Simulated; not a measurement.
Two states of Cu4O3

```
Cu O
1.0
     2.38489    5.33121   -0.05378
     2.30822   -1.74219    0.09212
     0.72112    0.11724   -5.02844
Cu O
4 3
Direct
  0.24940 0.25389 0.99444
  0.75122 0.74579 0.99703
  0.00286 0.49963 0.50087
  0.49562 0.99979 0.50007
  0.95508 0.02225 0.25517
  0.04191 0.95638 0.74793
  0.54109 0.46975 0.74515
```

Single point with r2SCAN, with U_eff = 3.61 eV on Cu d (atomic projectors). Cutoff 500 eV, PAW datasets, 3×6×4 (shifted by 0, 0.5, 0 steps) k mesh, fermi-dirac filling (width 0.1 eV). The cell carries a charge of -2 e on a uniform background.

State A: Cu3 up (collinear spin). State B: no moments (no spin polarisation).

**Question.** Compare the two self-consistent states.

**Answer.** State A is lower by 9.7 meV an atom at zero smearing; in free energy at this smearing B lies +7.4 meV an atom from A. So small a gap isn't resolved on this mesh where a state is a metal.

```json
{"state": "A", "free energy (meV/atom)": "0.0", "largest moment in a small sphere (μB)": "0.31", "net moment (μB/cell)": "0.61", "gap on mesh (eV)": "metal", "pressure (GPa)": "n/a", "largest force (eV/Å)": "1.74"}
{"state": "B", "free energy (meV/atom)": "7.4", "largest moment in a small sphere (μB)": "0.00", "net moment (μB/cell)": "0.00", "gap on mesh (eV)": "metal", "pressure (GPa)": "n/a", "largest force (eV/Å)": "1.73"}
```

Origin: a cell with a point defect, so it need not be a known compound. Caveats: the k mesh is coarse if the cell is a metal; atoms or cell far from equilibrium; charged cell with a uniform background.

Of two timed runs behind this (inputs of 7 atoms), the shorter needed 2.2 min of wall time and the longer 4.4 min, on one thread (processor not recorded). The program was a development build.
